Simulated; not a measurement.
Input

```yaml
crystal:
  lattice:
    - [3.7214443567, 0.0, 0.0]
    - [-1.8607221783, 3.2228653517, 0.0]
    - [0.0, 0.0, 6.0727762877]
  atoms:
    - { symbol: Dy, position: [0.3333333333, 0.6666666667, 0.25], spin: 4.579 }
    - { symbol: Dy, position: [0.6666666667, 0.3333333333, 0.75], spin: 4.579 }
hamiltonian:
  xc: blyp
  pseudopotentials:
    kind: paw
    paw:
      Dy: "pseudopotentials/Dy.paw"
basis:
  ecutwfc: 420
  fft_grid_basis: typed
kpoints:
  mp_grid: { grid: [13, 13, 7], shift: [0, 0, 0] }
magnetization:
  spin_polarized: true
scf:
  occupations: { method: fermi_dirac, width: 0.05 }
output:
  stress: true
```

Terminal output

```
Warning: where this run starts from atoms, the 4f shell of Dy (site 0, from 0) starts with a moment of 4.54 μB, by Hund's first rule and in the place of the 4.58 μB that the deck gives it, the electrons of either spin spread evenly over its orbitals. The first iterations hold it so, then one of them chooses the order of the orbitals in the run's own bands; that SCF has its whole band count from the start. From atoms the spins of two such shells start parallel, and a state with them opposed can lie lower; the other sense is tried behind the close alone, where the run goes by scf.lower_state_search: standard or full and nothing bars that. To start from spheres of the given moment, with no order chosen, type scf.initial_density.shell_occupations: []
Warning: where this run starts from atoms, the 4f shell of Dy (site 1, from 0) starts with a moment of 4.54 μB, by Hund's first rule and in the place of the 4.58 μB that the deck gives it, the electrons of either spin spread evenly over its orbitals. The first iterations hold it so, then one of them chooses the order of the orbitals in the run's own bands; that SCF has its whole band count from the start. From atoms the spins of two such shells start parallel, and a state with them opposed can lie lower; the other sense is tried behind the close alone, where the run goes by scf.lower_state_search: standard or full and nothing bars that. To start from spheres of the given moment, with no order chosen, type scf.initial_density.shell_occupations: []
Engine: dft, aarch64-unknown-linux-gnu
Pseudopotentials: kind: paw
Pseudopotential: Dy, paw, valence charge 20, recommended cutoff 420 eV (normal) 
Functional definition: BLYP
  parameter beta = 0.0042
  parameter a = 0.04918
  parameter b = 0.132
  parameter c = 0.2533
  parameter d = 0.349
  exchange = b88_x(beta = beta)
  correlation = lyp_c(a = a, b = b, c = c, d = d)
Crystal: 2 atoms, lattice volume = 72.835 Å³
Basis set: ecut = 420 eV, 1389 PW (Γ), exchange–correlation on 50×50×90 points (8 copies of the dense FFT grid, shifted against one another)
Bands: 30, of which v1, the nominal top of the filled ones, is band 20 counted from 1 (19 counted from 0)
Symmetry: 24 space group operations
Space group: P63/mmc (ITA 194), of the structure as read, at distance tolerance 4.2e-5 Å
Magnetic group: BNS 194.263 (UNI 1493), of the structure as read, at distance tolerance 4.2e-5 Å
k-points: 84 of 1183
Non-local potential: Dy, projectors of the file, l = 0: 3, l = 1: 2, l = 2: 2, l = 3: 3
PAW form: soft (Blöchl's): semilocal exchange-correlation on the pseudo side does not see the compensation charge
PAW frozen core: Dy, regenerated for the run's functional, and the local potential with it (the file was generated under x = pbe(κ = 0.804, μ = 0.2195149727645171), c = pbe(β = 0.06672455060314922))
PAW one-centre angular grid: Dy, 590 points (default); XC on 64 Gauss nodes
Initial density: superposition of atomic densities (chi_scale 0.1, normalization cell)
Initial wavefunctions: pseudopotential atomic-orbital guess
Functional: x = b88, c = lyp
SCF iter   1: F=—  HF=-21254.300126 eV  |F-HF|=—  |Δ(HF+E_count)|=         —  Δρ=2.01e-2 (↑3.61e-3 ↓2.01e-2)  dr2=2.64e-1  dr2_m=6.48e-2  M=9.207 μB ∫|m|=9.214 μB  β_m=0.30  ethr=3.10e-3  ⟨swp⟩=4.6  Hψ=17461  notcnv=0  defer=6
spin=Collinear: Kerker preconditioning applied to the charge; magnetization (m = ρ↑ − ρ↓) channel mixes plain (no charge-response kernel on spin).
...
SCF iter  23: F=—  HF=-21254.807514 eV  |F-HF|=—  |Δ(HF+E_count)|=   1.47e-6  Δρ=8.91e-6 (↑3.50e-6 ↓8.91e-6)  dr2=4.74e-8  dr2_m=7.93e-9  M=9.246 μB ∫|m|=9.250 μB  β_m=0.94  ethr=5.67e-10  ⟨swp⟩=3.1  Hψ=22090  notcnv=0  defer=42
SCF iter  24: F=—  HF=-21254.807515 eV  |F-HF|=—  |Δ(HF+E_count)|=   3.51e-7  Δρ=6.00e-6 (↑4.85e-7 ↓6.00e-6)  dr2=6.28e-9  dr2_m=5.50e-9  M=9.246 μB ∫|m|=9.250 μB  β_m=0.67  ethr=1.18e-10  ⟨swp⟩=2.0  Hψ=19827  notcnv=0  defer=42
SCF iter  25: F=—  HF=-21254.807515 eV  |F-HF|=—  |Δ(HF+E_count)|=   7.00e-7  Δρ=5.73e-6 (↑8.53e-7 ↓5.73e-6)  dr2=6.06e-9  dr2_m=5.47e-9  M=9.246 μB ∫|m|=9.250 μB  β_m=0.40  ethr=1.57e-11  ⟨swp⟩=2.5  Hψ=21253  notcnv=0  defer=42
SCF iter  26: F=—  HF=-21254.807516 eV  |F-HF|=—  |Δ(HF+E_count)|=   7.63e-7  Δρ=4.84e-6 (↑9.00e-7 ↓4.84e-6)  dr2=3.41e-9  dr2_m=3.65e-9  M=9.246 μB ∫|m|=9.250 μB  β_m=0.33  ethr=1.51e-11  ⟨swp⟩=2.6  Hψ=21434  notcnv=0  defer=42
SCF iter  27: F=—  HF=-21254.807517 eV  |F-HF|=—  |Δ(HF+E_count)|=   9.01e-7  Δρ=4.81e-6 (↑1.44e-6 ↓4.81e-6)  dr2=3.67e-9  dr2_m=3.99e-9  M=9.246 μB ∫|m|=9.250 μB  β_m=1.00  ethr=8.52e-12  ⟨swp⟩=3.2  Hψ=24731  notcnv=0  defer=42
SCF iter  28: F=-21254.807518 eV  HF=-21254.807518 eV  |F-HF|=4.37e-11  |Δ(HF+E_count)|=   8.93e-7  Δρ=9.96e-6 (↑1.65e-6 ↓9.96e-6)  dr2=5.04e-8  dr2_m=1.65e-8  M=9.246 μB ∫|m|=9.250 μB  ethr=8.52e-12  ⟨swp⟩=2.7  Hψ=48703  notcnv=0
SCF 2 converged in 28 iterations: F = -21254.807518 eV  dr2 = 5.04e-8
SCF converged after 28 iterations
Magnetization: 9.2464 μB (24.6232 up, 15.3768 down)
Absolute magnetization: 9.2485 μB (∫|ρ↑−ρ↓|, with the PAW one-centre terms)
Spin contamination: 0.1097 ħ² per cell (⟨S²⟩ above its minimum at these occupations)
Per-site moments (μB) at R_I (Å): [(4.579388987344425, 1.5343689070098507), (4.579388987344432, 1.5343689070098507)]
Free energy (F): -21254.807518 eV
Harris-Foulkes:  -21254.807518 eV  (|F-HF|=4.37e-11)
Internal energy: -21254.702402 eV  (E = F + TS)
E sigma→0 (E₀):  -21254.754960 eV
Entropy (-TS):   -0.105116 eV (-52.558 meV/atom)
Fermi energy:    11.009996 eV
--- Per-component energies (eV) ---
  E_band       = -55.956302
  E_kinetic    = 721.463382
  E_local      = -7324.634185  (includes V_loc(G=0)·N_el)
  E_nonlocal   = 1571.865622
  E_hartree    = 3034.295618
  E_xc         = -354.293867
  E_vxc        = -405.366386  (∫ρ·V_xc dr)
  E_paw        = -13884.852508  (= ΣΔE_a)
  E_vpaw       = -687.899552  (= ΣTr[D̂ρ^β])
  E_aug_tail   = -0.000003  (compensation charges beyond the density's cutoff)
  E_ewald      = -5018.766974
  E_core_change = 0.220514  (= ΣΔE_core)
  E_smearing   = -0.105116  (= −TS)
  E_closure    = -0.000000  (closes the sum)
  Σ components = -21254.807518   (vs F -21254.807518, Δ=0.00e0)
--- Stress (GPa, compression-positive) ---
        0.000082       0.037785       0.000000
        0.037785      -0.043548      -0.000000
        0.000000      -0.000000      -0.660333
  P = ⅓ Tr σ = -0.2346 GPa (-2.346 kbar)
--- Band table (eV; the first three rows and the last of 392) ---
  k-point 0 ↑: bands = ["-35.9418", "-35.9112", "-12.1057", "-11.7233", "-11.7228", "-11.6621", "-11.6617", "-11.6569", "6.2603", "7.9069", "7.9205", "7.9429", "7.9483", "7.9830", "7.9944", "7.9954", "8.0062", "8.5066", "8.5094", "8.5183", "8.5856", "8.5857", "8.6011", "9.0804", "11.8163", "12.9173", "12.9267", "12.9359", "13.4557", "13.4652"]
  k-point 1 ↑: bands = ["-35.9403", "-35.9127", "-12.0846", "-11.7203", "-11.7198", "-11.6802", "-11.6652", "-11.6648", "6.3832", "7.9062", "7.9189", "7.9447", "7.9511", "7.9787", "7.9935", "7.9961", "8.0082", "8.5041", "8.5161", "8.5167", "8.5811", "8.5871", "8.6011", "8.9488", "11.7445", "12.8064", "12.8762", "12.8849", "13.3675", "13.3768"]
  k-point 2 ↑: bands = ["-35.9360", "-35.9170", "-12.0247", "-11.7452", "-11.7117", "-11.7114", "-11.6737", "-11.6733", "6.7378", "7.9056", "7.9148", "7.9480", "7.9598", "7.9698", "7.9885", "8.0005", "8.0103", "8.4867", "8.5047", "8.5274", "8.5598", "8.5784", "8.5907", "8.6007", "11.6968", "12.5172", "12.8148", "12.8230", "13.1671", "13.1759"]
  k-point 195 ↓: bands = ["-33.9813", "-33.9788", "-10.7469", "-10.7264", "-10.4294", "-10.3989", "-10.3760", "-10.3478", "9.6869", "9.8961", "10.7980", "10.8024", "10.8759", "10.8902", "10.9564", "10.9584", "11.5435", "11.6119", "11.9745", "11.9976", "12.0553", "12.0610", "12.1179", "12.1417", "12.1854", "12.1920", "12.7915", "12.8775", "14.2767", "14.9087"]
```

The f occupation was not exhaustively searched.

Cost: the BLYP equation of state behind this (2 atoms in its input) needed 3.2 min of wall time on 4 threads (processor not recorded). The program was a development build.
